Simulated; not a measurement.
**ThSb (P6_3/mmc, relaxed from a wurtzite start): other levels of theory at one geometry**

An exercise on one series of results from a longer session: the logs are not shown, and one member is left open.

Program: an electronic-structure code. Level of theory: DFT at several levels, plane waves, PAW. These are calculated values, not measurements.

2 further runs of the same task are left out: 2 that didn't finish.

**The starting structure**

The structure is hexagonal, space group P6_3/mmc (No. 194). Conventional cell: a = 5.429 Å, b = 5.429 Å, c = 6.278 Å, α = 90.00°, β = 90.00°, γ = 120.00°. Around Th (site symmetry -6m2) lie 5 Sb at 3.13 to 3.14 Å. Sb (site symmetry -6m2) is surrounded by 5 Th at 3.13 to 3.14 Å.

Coordinates:

```
CELL_PARAMETERS angstrom
5.42897 0.00000 0.00000
-2.71448 4.70162 0.00000
0.00000 0.00000 6.27845
ATOMIC_POSITIONS crystal
Th 0.66667 0.33333 0.06260
Th 0.33333 0.66667 0.56260
Sb 0.66667 0.33333 0.56260
Sb 0.33333 0.66667 0.06260
```

This cell comes from an earlier session at PBE: 40.064 Å³/atom at -0.03 GPa, on a 8×8×6 mesh, no gap.

Levels to run: PBE+SOC; r²SCAN; PBEsol; LDA. Hardware: 2 threads of Arm Neoverse V2, shared host.

The first run:

File input.yaml:

```yaml
crystal:
  lattice:
    - [5.428967345, 0.0, 0.0]
    - [-2.7144836725, 4.7016236371, 0.0]
    - [0.0, 0.0, 6.2784452569]
  atoms:
    - { symbol: Th, position: [0.6666666667, 0.3333333333, 0.0626] }
    - { symbol: Th, position: [0.3333333333, 0.6666666667, 0.5626] }
    - { symbol: Sb, position: [0.6666666667, 0.3333333333, 0.5626] }
    - { symbol: Sb, position: [0.3333333333, 0.6666666667, 0.0626] }
basis:
  ecutwfc: 420
  ecutrho_ratio: 4
kpoints:
  mp_grid: { grid: [8, 8, 6] }
hamiltonian:
  xc: pbe
scf:
  occupations: { method: gaussian, width: 0.05 }
output:
  forces: true
  stress: true
  eigenvalues: true
  populations: true
  hubbard: { sites: [{ species: Th, l: f }] }
  dos: { projected: true, de: 0.02 }
  write_density: true
  write_potential: true
  elf: true
  volumetric_format: npy
magnetization:
  noncollinear: true
  spin_orbit: true
```

The run is started by

```console
$ dft run input.yaml --threads 2 --pin off --max-ram 3072MiB --backend cpu --events-out ev --progress --plain --runs-dir out
```

Among the steps run: PBE+SOC; r²SCAN; PBEsol; LDA.

One of the session's tables, all rows but one given; the rest of the session is left out.

```
  level  pressure (GPa)
    PBE             0.0
    LDA               ?
 PBEsol            -2.1
PBE+SOC            -0.1
 r²SCAN            -0.1
```

Estimate the missing values for LDA.

The run gave: pressure (GPa): -3.2. In the column «pressure (GPa)» it is the lowest.

The pressure runs from -3.2 GPa (LDA) to 0.0 GPa (PBE); a negative pressure means that level wants a smaller cell, a positive one a larger cell. Total energies of different levels have different zeros and can't be compared.

Wall times with 4 atoms in the input: LDA single point, 6.5 s; PBEsol single point, 6.5 s; r2SCAN single point, 16 s; PBE single point, 38 s; PBE single point with spin-orbit coupling, 63 s. They ran on 2 threads of Arm Neoverse V2. This isn't a like-for-like benchmark. The machines were shared, so the times are rough. The program was a development build.
